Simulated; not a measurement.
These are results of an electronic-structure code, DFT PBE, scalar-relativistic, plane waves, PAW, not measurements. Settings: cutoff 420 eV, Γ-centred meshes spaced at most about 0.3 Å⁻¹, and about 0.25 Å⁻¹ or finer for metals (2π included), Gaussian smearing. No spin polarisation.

Temperature and zero-point effects are left out.

Compare these two cells of Be2N, each relaxed at this level.

A. Space group Fm-3m (No. 225), cubic, a = 4.413 Å. Be has 4 N at 1.91 Å and 6 Be at 2.21 Å; around N lie 8 Be at 1.91 Å.

B. Space group I-42d (No. 122), tetragonal, a = 4.061 Å, c = 8.143 Å. Be has 2 N at 1.60 Å; N has 4 Be at 1.60 Å.

Question: Which is lower in energy, and by how much?

Answer: B is lower, by 0.41 eV/atom. A has the anti-fluorite type, space group Fm-3m (No. 225), 7.2 Å³/atom and no gap on its mesh; B has space group I-42d (No. 122), 11.2 Å³/atom and no gap. Counting N atoms around Be (those within 1.25 times the shortest such distance or 1.15 times the sum of covalent radii), A has Be 4 and B has Be 2. The lower one is the more open, so pressure narrows the difference. Both come from invented guesses. The lowest form computed isn't among them: it has the anti-cadmium chloride type, space group R-3m (No. 166), 8.3 Å³/atom and lies 163 meV/atom below the best shown.

In Fm-3m an odd number of electrons in the primitive cell allows no gap without spin; a larger cell or a magnetic state could open one. Cells relaxed within their symmetry can be saddle points. Some types were kept out of the candidates beforehand, so the set may lack a known form.
